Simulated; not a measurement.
The calculation used DFT PBE, scalar-relativistic, plane waves, PAW. Cutoff 420 eV, Γ-centred meshes of about 0.25 Å⁻¹ or finer for metals and 0.3 Å⁻¹ for insulators (2π included), Gaussian smearing. No spin polarisation.

Temperature and zero-point effects are left out.

Compare these two cells of AlMoW3, each relaxed at this level.

A.

```
CELL_PARAMETERS angstrom
-1.61094 1.61094 7.63181
1.61094 -1.61094 7.63181
1.61094 1.61094 -7.63181
ATOMIC_POSITIONS crystal
Al 0.00064 0.00064 0.00000
Mo 0.60184 0.60184 0.00000
W 0.19530 0.19530 0.00000
W 0.39813 0.39813 0.00000
W 0.80410 0.80410 0.00000
```

B.

```
CELL_PARAMETERS angstrom
-1.61692 1.61692 7.57374
1.61692 -1.61692 7.57374
1.61692 1.61692 -7.57374
ATOMIC_POSITIONS crystal
Al 0.00001 0.00001 0.00000
Mo 0.19507 0.19507 0.00000
W 0.60184 0.60184 0.00000
W 0.39857 0.39857 0.00000
W 0.80452 0.80452 0.00000
```

Question: Which placement of the atoms is lower in energy, and by how much?

Answer: A is lower, by 52 meV/atom. The two share one framework of sites and differ in which element sits where. A has space group I4mm (No. 107), 15.8 Å³/atom and no gap on its mesh; B has space group I4mm (No. 107), 15.8 Å³/atom and no gap. Counting all near atoms (those within 1.25 times the shortest distance at each site; a plus sign parts nearer from farther groups; a slash parts the counts of unlike sites), A has Al 14, Mo 8+6, W 14/8+6 and B has Al 14, Mo 14, W 14/8+6. In A, Al has 4 Mo at 2.75 Å, 4 W at 2.76 Å, 2 W at 2.97–3.00 Å and 4 Al at 3.22 Å; Mo has 4 W at 2.69 Å, 4 Al at 2.75 Å, 2 W at 3.09–3.11 Å and 4 Mo at 3.22 Å; W on its first site is surrounded by 4 Mo at 2.69 Å, 4 W at 2.82 Å, 1 Al at 2.97 Å and 5 W at 3.10–3.22 Å; 2 more sites not described. In B, Al has 8 W at 2.76 Å, 1 Mo at 2.95 Å, 1 W at 2.96 Å and 4 Al at 3.23 Å; around Mo lie 8 W at 2.69–2.82 Å, 1 Al at 2.95 Å, 1 W at 3.08 Å and 4 Mo at 3.23 Å; W on its first site has 4 Mo at 2.69 Å, 4 Al at 2.76 Å and 6 W at 3.07–3.23 Å; 2 more sites not described. Both come from trial cells of a structure search, whose lowest cell (R3m, 15.8 Å³/atom) lies 57 meV/atom below the lower of the two.

Spin–orbit coupling, which can matter for W, is left out. Trial moments fell under 0.15 μB along the way in I4mm; another start might hold them. Cells relaxed within their symmetry can be saddle points.

Wall-clock times with 5 atoms in the input, where recorded: PBE single point (2 runs), 67 to 71 s each; PBE cell relaxation (3 runs), 5.2 to 6.3 min each. They ran on one thread of Intel Xeon Platinum 8259CL (Skylake/Cascade Lake). Launch command: `dft run input.yaml --threads 1 --pin off --max-ram 2560MiB --backend cpu --events-out ev --progress --plain --runs-dir out`. This isn't a like-for-like benchmark. The hosts were shared, so the times are rough. The program was a development build.
